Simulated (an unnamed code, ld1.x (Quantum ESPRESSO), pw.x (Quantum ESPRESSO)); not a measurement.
**From atom to crystal: TM potential for Si (Z = 14)**

```json
{
  "Element": "silicon (Si)",
  "Generator": "ld1.x (Quantum ESPRESSO) 7.5",
  "Type": "norm-conserving Troullier–Martins (Kleinman–Bylander form)",
  "Functional": "LDA (PW92)",
  "Relativity": "scalar-relativistic",
  "Frozen core": "[Ne]",
  "Valence charge": "4",
  "Reference configuration": "3s2 3p2",
  "Partial waves": "3s (bound): rc 1.55 bohr; 3d channel at 0.25 Ry: rc 1.60 bohr; 3p (bound): rc 1.55 bohr",
  "Local potential": "the p channel",
  "Core correction": "none"
}
```

Crystal test: sc Si in pw.x 7.5, no spin, 13³ k-points, Fermi–Dirac smearing 0.01 Ry, cutoffs 55/220 Ry. The reference is all-electron LAPW (unnamed code) with the same functional, mesh and smearing; V0 and B0 come from Birch–Murnaghan fits to the pressures at five volumes. Errors are pseudo minus all-electron; Δ is the rms difference of the E(V) curves that follow from these fits, minima aligned, over ±6 % about the mean V0. Mesh and smearing are coarse, so the numbers serve the comparison and aren't converged zero-temperature values; the lattice is a test structure that the element need not adopt.

All-electron: a0 = 2.505 Å (V0 = 15.72 Å³/atom), B0 = 108.0 GPa.

How far does the potential miss the all-electron equation of state?

mean pressure error (GPa): -0.54; a0 (Å): 2.501; a0 error (%): -0.16; B0 error (%): -0.3; Δ (meV/atom): 1.8.

| V (Å³/atom) | P all-electron (GPa) | P pseudo (GPa) |
| --- | --- | --- |
| 14.919 | 6.32 | 5.64 |
| 15.311 | 3.01 | 2.41 |
| 15.704 | 0.11 | -0.42 |
| 16.097 | -2.43 | -2.90 |
| 16.489 | -4.66 | -5.07 |

At the middle volume, how do free energy and pressure move when the wave cutoff is lowered (ecutrho kept at four times it)?

| cutoff (Ry) | shift of F (meV/atom) | shift of P (GPa) |
| --- | --- | --- |
| 25 | +185.1 | -1.27 |
| 33 | +72.5 | -2.16 |
| 44 | +5.9 | -0.42 |

Input at the middle volume:

```
&control
  calculation='scf', prefix='x', pseudo_dir='./', outdir='./tmp', tstress=.true., disk_io='none'
/
&system
  ibrav=0, nat=1, ntyp=1, ecutwfc=55, ecutrho=220, nbnd=9,
  occupations='smearing', smearing='fd', degauss=0.01
/
&electrons
  conv_thr=1e-09, mixing_beta=0.4, electron_maxstep=70
/
ATOMIC_SPECIES
Si 1.0 Si.UPF
CELL_PARAMETERS angstrom
  2.50420625 0.00000000 0.00000000
  0.00000000 2.50420625 0.00000000
  0.00000000 0.00000000 2.50420625
ATOMIC_POSITIONS crystal
Si 0.0000 0.0000 0.0000
K_POINTS automatic
13 13 13 0 0 0
```

```bash
pw.x < Si.scf.in > Si.scf.out
```

Lines of the output:

```
Message from routine setup:
     using ibrav=0 with symmetry is DISCOURAGED, use correct ibrav instead
     lattice parameter (alat)  =       4.7323  a.u.
     unit-cell volume          =     105.9758 (a.u.)^3
     number of electrons       =         4.00
     number of Kohn-Sham states=            9
     kinetic-energy cutoff     =      55.0000  Ry
     charge density cutoff     =     220.0000  Ry
     scf convergence threshold =      1.0E-09
     Exchange-correlation= PW
     number of k points=    84  Fermi-Dirac smearing, width (Ry)=  0.0100
     iteration #  1     ecut=    55.00 Ry     beta= 0.40
     total energy              =      -7.91954149 Ry
     estimated scf accuracy    <       0.00364279 Ry
     iteration #  2     ecut=    55.00 Ry     beta= 0.40
     total energy              =      -7.91955312 Ry
     estimated scf accuracy    <       0.00130978 Ry
     iteration #  3     ecut=    55.00 Ry     beta= 0.40
     total energy              =      -7.91955409 Ry
     estimated scf accuracy    <       0.00000007 Ry
     iteration #  4     ecut=    55.00 Ry     beta= 0.40
     total energy              =      -7.91955415 Ry
     estimated scf accuracy    <       0.00000001 Ry
     iteration #  5     ecut=    55.00 Ry     beta= 0.40
     the Fermi energy is     8.9884 ev
!    total energy              =      -7.91955415 Ry
     estimated scf accuracy    <          2.3E-10 Ry
     smearing contrib. (-TS)   =      -0.00203180 Ry
     The total energy is F=E-TS. E is the sum of the following terms:
     one-electron contribution =       3.97242520 Ry
     hartree contribution      =       0.12870410 Ry
     xc contribution           =      -2.42561965 Ry
     ewald contribution        =      -9.59303200 Ry
     convergence has been achieved in   5 iterations
          total   stress  (Ry/bohr**3)                   (kbar)     P=       -4.19
     Message from routine punch:
     Nothing written, as per user request (disk_io='none')
```

The run at the middle volume (84 k-points, 5 iterations) took about 4.4 s on one core of a shared host (Neoverse-V1, 32 threads, 247 GiB, load 14).
